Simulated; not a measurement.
The elements of this relaxed trial crystal are hidden behind letters.

```
lattice vectors (Å)
   6.3234    0.0000    0.0000
   0.0000    6.3234    0.0000
   0.0000    0.0000    6.3234
fractional positions
X 0.5000 0.5000 0.0000
X 0.5000 0.0000 0.5000
X 0.0000 0.5000 0.5000
Z 0.0000 0.0000 0.0000
Q 0.7413 0.7413 0.7413
Q 0.7413 0.2587 0.2587
Q 0.2587 0.7413 0.2587
Q 0.2587 0.2587 0.7413
```

Method: DFT PBE, scalar-relativistic, plane waves, PAW. Settings of the last relaxation (8-atom cell): 420 eV, 4×4×4 k points, Gaussian smearing of 0.02 eV, no spin polarisation.

| Item | Value |
| --- | --- |
| Space group | P-43m (No. 215) |
| Conventional cell | a = 6.323 Å |
| Volume per atom | 31.60 Å³ |
| Density | 4.48 g/cm³ |
| Formation energy | −0.152 eV/atom |
| Gap on the 4×4×4 mesh of the 8-atom cell | 0.79 eV |

Energies are uncorrected and count from the elements' standard states at the same level.

Question: X is a p-block element of period 3, Z is a p-block element of period 5 and Q is a p-block element of period 5. Which elements are they?

Answer: X = Al, Z = In, Q = Sb, so the formula is Al3InSb4. Density times volume gives a mean mass of 4.48 × 31.60/1.6605 = 85.3 u per atom, and this set has 85.4 u. Around Al lie 4 Sb at 2.71 Å; In is surrounded by 4 Sb at 2.83 Å; Sb is surrounded by 3 Al at 2.71 Å and 1 In at 2.83 Å. Other sets within the hints have nearly the same mass, so mass alone doesn't settle it; this one was computed.

Spin–orbit coupling, which can matter for Sb, is left out. Kohn–Sham gaps at this level usually fall short of measured ones. The missing spin–orbit coupling can work the other way here. A later test with randomly moved atoms came back to the same energy, though modes that don't fit the test's cell weren't probed.

Wall times with 8 atoms in the input, where recorded: PBE single point, 3.4 s; PBE cell relaxation (2 runs), 14 to 27 s each. They ran on one thread of AMD EPYC 9R45 (Zen 5). Launch command: `dft run input.yaml --threads 1 --pin off --max-ram 2560MiB --backend cpu --events-out ev --progress --plain --runs-dir out`. This isn't a like-for-like benchmark. The hosts were shared with other jobs. The program was a development build.
